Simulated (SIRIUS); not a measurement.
# Si3S (P-6m2) in SIRIUS: reference runs, part 2 of 2

SIRIUS 7.12.0. Earlier steps stand in the parts before.

## (3) Single point, PBE (atoms moved at random, drawn with an rms of 0.05 Å)

Input file sirius.json:

```json
{
  "control": {
    "processing_unit": "cpu",
    "verbosity": 2,
    "num_bands_to_print": 16,
    "print_forces": true,
    "print_stress": true
  },
  "parameters": {
    "electronic_structure_method": "pseudopotential",
    "xc_functionals": ["XC_GGA_X_PBE", "XC_GGA_C_PBE"],
    "gk_cutoff": 7.3,
    "pw_cutoff": 14.6,
    "ngridk": [10, 10, 4],
    "shiftk": [0, 0, 0],
    "smearing": "fermi_dirac",
    "smearing_width": 0.0018374661,
    "num_bands": 16,
    "num_mag_dims": 0,
    "num_dft_iter": 100,
    "energy_tol": 1e-08,
    "density_tol": 1e-06
  },
  "iterative_solver": {
    "type": "davidson",
    "min_tolerance": 1e-10
  },
  "mixer": {
    "type": "anderson",
    "beta": 0.7,
    "max_history": 8
  },
  "settings": {
    "tol_ne": 1e-10,
    "pseudo_grid_cutoff": 6.5
  },
  "unit_cell": {
    "lattice_vectors": [
      [5.564968160618, 0.0, 0.0],
      [-2.782484089758, 4.819403797923, 0.0],
      [0.0, 0.0, 14.094628408643]
    ],
    "atom_coordinate_units": "lattice",
    "atom_types": ["Si", "S"],
    "atom_files": {
      "Si": "Si.json",
      "S": "S.json"
    },
    "atoms": {
      "Si": [
        [0.005126, -0.007771, 0.694767],
        [0.001318, 0.001622, 0.295199],
        [0.34848, 0.676166, 0.003137]
      ],
      "S": [
        [0.328855, 0.668804, 0.501845]
      ]
    }
  }
}
```

Potentials or basis: PseudoDojo 0.4.1 PBE standard (scalar relativistic).

Started as:

```bash
$ upf_to_json Si.upf
$ upf_to_json S.upf
$ OMP_NUM_THREADS=1 sirius.scf --input=sirius.json --output=out.json --task=0
```

The log of the run:

```text
[info] SIRIUS version : 7.12.0
[info] number of MPI ranks           : 1
[info] MPI grid                      : 1 1
[info] maximum number of OMP threads : 1
[fft] FFT context for density and potential
[fft] =====================================
[fft]   comm size                             : 1
[fft]   plane wave cutoff                     : 14.6
[fft]   grid size                             : 30 30 72   total : 64800
[fft]   grid limits                           : -14 15   -14 15   -35 36
[fft]   number of G-vectors within the cutoff : 9930
[fft]   local number of G-vectors             : 9930
[fft]   number of G-shells                    : 1093
[fft] FFT context for coarse grid
[fft] =====================================
[fft]   comm size                             : 1
[fft]   plane wave cutoff                     : 14.6
[fft]   grid size                             : 30 30 72   total : 64800
[fft]   grid limits                           : -14 15   -14 15   -35 36
[fft]   number of G-vectors within the cutoff : 9930
[fft]   local number of G-vectors             : 9930
[fft]   number of G-shells                    : 1093
[unit cell] lattice vectors
[unit cell]   a1 :       5.5649681606      0.0000000000      0.0000000000
[unit cell]   a2 :      -2.7824840898      4.8194037979      0.0000000000
[unit cell]   a3 :       0.0000000000      0.0000000000     14.0946284086
[unit cell] reciprocal lattice vectors
[unit cell]   b1 :       1.1290604233      0.6518633416     -0.0000000000
[unit cell]   b2 :       0.0000000000      1.3037266788      0.0000000000
[unit cell]   b3 :       0.0000000000     -0.0000000000      0.4457858075
[unit cell] unit cell volume :       378.01551935 [a.u.^3]
[unit cell] 1/sqrt(omega)    :         0.05143339
[unit cell] MT volume        :         0.00000000 ( 0.00%)
[unit cell] IT volume        :       378.01551935 (100.00%)
[unit cell] number of atom types : 2
[unit cell] type id : 0 symbol : Si mt_radius :  15.090000 num_atoms : 3
[unit cell] type id : 1 symbol :  S mt_radius :  11.450000 num_atoms : 1
[unit cell] total number of atoms : 4
[unit cell] number of symmetry classes : 4
[unit cell] number of PAW atoms : 0
[unit cell] atom id  type id  class id             position                      vector_field
[unit cell] ------------------------------------------------------------------------------------------
[unit cell]      0        0        0      0.00513  -0.00777   0.69477      0.00000   0.00000   0.00000
[unit cell]      1        0        1      0.00132   0.00162   0.29520      0.00000   0.00000   0.00000
[... 412 lines left out ...]
[ground_state] -4644.343596   -5.712411   -1.484137
[ground_state]    -5.712411-4652.003338    1.165421
[ground_state]    -1.484137    1.165421-4692.295221
[ground_state] === stress_har ===
[ground_state] -2251.999628    7.951083    0.861590
[ground_state]     7.951083-2241.566277   -0.794567
[ground_state]     0.861590   -0.794567 1858.363571
[ground_state] === stress_ewald ===
[ground_state]  4539.278216   70.010903   23.732202
[ground_state]    70.010903 4632.262869  -21.615857
[ground_state]    23.732202  -21.615857 8983.461755
[ground_state] === stress_vloc ===
[ground_state]  3908.782580  -64.770121  -19.538452
[ground_state]   -64.770121 3818.765330   18.030358
[ground_state]   -19.538452   18.030358-4755.277277
[ground_state] === stress_xc ===
[ground_state]   140.863801    0.200280    0.046664
[ground_state]     0.200280  141.148595   -0.040837
[ground_state]     0.046664   -0.040837  136.503854
[ground_state] === stress_core ===
[ground_state]  1591.505219   -0.233904   -0.260339
[ground_state]    -0.233904 1591.130679    0.232086
[ground_state]    -0.260339    0.232086 1592.268661
[ground_state] === stress_nonloc ===
[ground_state] -3429.291947    1.731872    2.648372
[ground_state]     1.731872-3426.274850   -2.269494
[ground_state]     2.648372   -2.269494-3407.485187
[ground_state] === stress_us_nl ===
[ground_state] -3429.291947    1.731872    2.648372
[ground_state]     1.731872-3426.274850   -2.269494
[ground_state]     2.648372   -2.269494-3407.485187
[ground_state] === stress_total ===
[ground_state]  -145.205354    9.177702    6.005900
[ground_state]     9.177702 -136.536992   -5.292889
[ground_state]     6.005900   -5.292889 -284.459845
[ground_state] ==== total Forces in Ha/bohr =====
[ground_state] atom:    0, force:      -0.0042459      0.0023451      0.0875779
[ground_state] atom:    1, force:      -0.0011710      0.0002842     -0.0739929
[ground_state] atom:    2, force:      -0.0002511     -0.0000230     -0.0026542
[ground_state] atom:    3, force:       0.0056680     -0.0026064     -0.0109309
[ground_state] ==== ultrasoft contribution from Qij =====
[ground_state] atom:    0, force:       0.0000000      0.0000000      0.0000000
[ground_state] atom:    1, force:       0.0000000      0.0000000      0.0000000
[ground_state] atom:    2, force:       0.0000000      0.0000000      0.0000000
[ground_state] atom:    3, force:       0.0000000      0.0000000      0.0000000
[ground_state] ==== non-local contribution from Beta-projector =====
[ground_state] atom:    0, force:      -0.0040539      0.0021495      0.0016665
[ground_state] atom:    1, force:      -0.0010940      0.0004399     -0.0017079
[ground_state] atom:    2, force:       0.0002683      0.0003641      0.0001112
[ground_state] atom:    3, force:       0.0034913     -0.0012848     -0.0035648
[ground_state] ==== contribution from local potential =====
[ground_state] atom:    0, force:       0.0207748     -0.0139839     -2.3037799
[ground_state] atom:    1, force:       0.0054053     -0.0024721      2.1426943
[ground_state] atom:    2, force:       0.0011465      0.0026261      0.1211041
[ground_state] atom:    3, force:      -0.0261159      0.0123055      0.0434894
[ground_state] ==== contribution from core density =====
[ground_state] atom:    0, force:       0.0004069     -0.0002365     -0.0027299
[ground_state] atom:    1, force:       0.0001045     -0.0000391      0.0018797
[ground_state] atom:    2, force:      -0.0000080     -0.0000063      0.0001843
[ground_state] atom:    3, force:      -0.0003257      0.0001375      0.0006530
[ground_state] ==== Ewald forces from ions =====
[ground_state] atom:    0, force:      -0.0213737      0.0144160      2.3924217
[ground_state] atom:    1, force:      -0.0055868      0.0023555     -2.2168594
[ground_state] atom:    2, force:      -0.0016578     -0.0030069     -0.1240538
[ground_state] atom:    3, force:       0.0286184     -0.0137646     -0.0515085
[~DFT_ground_state] local op. applied: 130586
[~DFT_ground_state] evp. work count: 34237
[~DFT_ground_state] number of iterative solver steps: 8687
```

Wall time 88 s (1 thread of AMD EPYC 9R45 (Zen 5), shared host); peak memory 1.3 GiB.

What came out:

- Free energy: -642.7148 eV
- Pressure: 18.9 GPa
- Largest force: 4.510 eV/Å
- Band gap on the k mesh: none (metal or under the smearing width)

Forces on the atoms (eV/Å):
```
Si  -0.218  0.121  4.503
Si  -0.060  0.015 -3.805
Si  -0.013 -0.001 -0.136
S    0.291 -0.134 -0.562
```
